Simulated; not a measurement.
The calculation used an electronic-structure code, DFT PBE, scalar-relativistic, plane waves, PAW. All cells share a 420 eV cutoff and Γ-centred k meshes spaced at most about 0.3 Å⁻¹ (about 0.25 or finer for metals, 2π included). No spin polarisation.

Temperature and zero-point effects are left out.

Task: Order these relaxed structures of B₂As by energy, lowest first, with the energy over the lowest of them.
1.

```xyz
6
Lattice="-1.3763 1.3763 8.8814 1.3763 -1.3763 8.8814 1.3763 1.3763 -8.8814" Properties=species:S:1:pos:R:3 pbc="T T T"
B     0.0000    1.3763    0.0000
B     1.3763    0.0000    0.0000
B     0.0000    0.0000    7.7331
B     0.0000    0.0000   10.0297
As    0.0000    0.0000    3.0611
As    0.0000    0.0000   14.7016
```

2.

```xyz
6
Lattice="5.3065 0.0000 0.0000 0.0000 5.3065 0.0000 0.0000 0.0000 2.6021" Properties=species:S:1:pos:R:3 pbc="T T T"
B     0.5706    2.0826    0.0000
B     2.0826    4.7358    0.0000
B     4.7358    3.2239    0.0000
B     3.2239    0.5706    0.0000
As    0.0000    0.0000    0.0000
As    2.6532    2.6532    0.0000
```

3.

```xyz
6
Lattice="2.7118 -2.5592 0.0000 2.7118 2.5592 0.0000 -1.6934 0.0000 5.0522" Properties=species:S:1:pos:R:3 pbc="T T T"
B     1.0410    0.7739    2.1273
B     3.5358    0.7739    0.3988
B     2.6891   -0.7739    2.9250
B     0.1943   -0.7739    4.6534
As    1.3559    1.2796    0.0000
As    0.5092   -1.2796    2.5261
```

Result: 1 (0 meV/atom), 3 (137 meV/atom), 2 (203 meV/atom). Forms: cell 1 I4/mmm; cell 3 C2/c; cell 2 P4/mbm. Counting As atoms around B (those within 1.25 times the shortest such distance or 1.15 times the sum of covalent radii; the shortest distance is added where it is long for a bond; a slash parts the counts of unlike sites): cell 1 has B 4 from 2.7 Å/4 from 3.4 Å; cell 3 has B 3; cell 2 has B 2. Cell 1 holds B–B nets (shortest 1.79 Å); cell 3 holds B–B pairs (shortest 1.67 Å); cell 2 holds B–B pairs (shortest 1.61 Å) and As–As chains (shortest 2.60 Å). All come from invented guesses. The lowest form computed isn't among them: it has space group C2/m (No. 12), 12.0 Å³/atom and lies 0.34 eV/atom below the best shown. Even the lowest of the cells shown lies +0.84 eV/atom against the elements.

Weakly bound directions are ill-defined at this level, which has no dispersion term (I4/mmm), and this can change margins and order among such cells. Cells relaxed within their symmetry can be saddle points. Some types were kept out of the candidates beforehand, so the set may lack a known form.
